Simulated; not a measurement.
A crystal relaxed with r2SCAN+rVV10 in a PAW code has space group R-3m:H (No. 166) and a = 3.834 Å, c = 20.027 Å.

```json
{"atom": "Be", "site": "3a", "x": "0.0000", "y": "0.0000", "z": "0.0000"}
{"atom": "Xx", "site": "6c", "x": "0.3333", "y": "0.6667", "z": "0.9244"}
```

r2SCAN gives an indirect gap of 2.51 eV, from k = (-0.367, -0.367, -0.237) to F; the least direct gap is 2.98 eV at F. The HSE06 gap is indirect, 2.93 eV (k = (-0.367, -0.367, -0.237) to F), below the direct gap of 3.41 eV at F. Meshes: r2SCAN 8×8×8, HSE06 6×6×6.

**Question.** Which element is Xx?
A. Cl
B. I
C. H
D. Br

**Answer.** B. Xx is I: BeI2, CdCl2 type. Around Be lie 6 I at 2.68 Å; around I lie 3 Be at 2.68 Å.

No spin polarisation and no zero-point or thermal motion; the cell was built from a prototype and may be hypothetical.

Spin-orbit coupling is left out, which matters wherever the heavy atoms make up the band edges.

Where an edge lies off the special points, it is a point of the mesh or the k point where a search put PBE's edge or least direct gap, reused for the other functionals, whose own edges may lie a little apart.

Coordinates of k points refer to the reciprocal vectors of the primitive cell of the runs.

Run times: 7 timed runs behind this (inputs of 3 atoms) took 4.9 s to 5.5 min of wall time each (median 26 s), on 2 threads of Arm Neoverse V1. For example: PBE band structure, 6.9 s; r2SCAN single point, 11 s; r2SCAN+rVV10 relaxation, 78 s; HSE06 single point, 5.2 min. The times give a sense of scale, and aren't a controlled comparison. The hosts were shared, and the program was a development build.
